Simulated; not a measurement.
These are results of DFT PBE, scalar-relativistic, plane waves, PAW, not measurements. Settings: cutoff 420 eV, Γ-centred meshes spaced at most about 0.3 Å⁻¹, and about 0.25 Å⁻¹ or finer for metals (2π included), Gaussian smearing. Spin is collinear in cells that carry moments; the others ran without spin or lost their moments.

These are static total energies at zero pressure.

Two forms of CrB₃P₄ were relaxed alike.

1. (parallel moments up to 2.1 μB)

```
CELL_PARAMETERS angstrom
4.77085 0.00000 0.00000
0.00000 4.77085 0.00000
0.00000 0.00000 4.77085
ATOMIC_POSITIONS crystal
Cr 0.00000 0.00000 0.00000
B 0.00000 0.50000 0.50000
B 0.50000 0.50000 0.00000
B 0.50000 0.00000 0.50000
P 0.26752 0.73248 0.73248
P 0.73248 0.73248 0.26752
P 0.73248 0.26752 0.73248
P 0.26752 0.26752 0.26752
```

2. (no moments)

```
CELL_PARAMETERS angstrom
4.74675 0.00000 0.00000
0.00000 4.74675 0.00000
0.00000 0.00000 4.74675
ATOMIC_POSITIONS crystal
Cr 0.00000 0.00000 0.00000
B 0.00000 0.50000 0.50000
B 0.50000 0.50000 0.00000
B 0.50000 0.00000 0.50000
P 0.26454 0.73546 0.73546
P 0.73546 0.73546 0.26454
P 0.73546 0.26454 0.73546
P 0.26454 0.26454 0.26454
```

Problem. Which magnetic state is lower, and by how much?

Solution. Cell 1 is lower, by 39 meV/atom. The two are one arrangement of atoms in two magnetic states, so this is the energy between those states, with the strain that each brings. Cell 1 has Cr and B ordered on zinc blende sites, space group P-43m (No. 215), 13.6 Å³/atom and no gap on its mesh; cell 2 has Cr and B ordered on zinc blende sites, space group P-43m (No. 215), 13.4 Å³/atom and no gap. Both come from invented guesses.

Another magnetic order may lie lower. Cells relaxed within their symmetry can be saddle points.
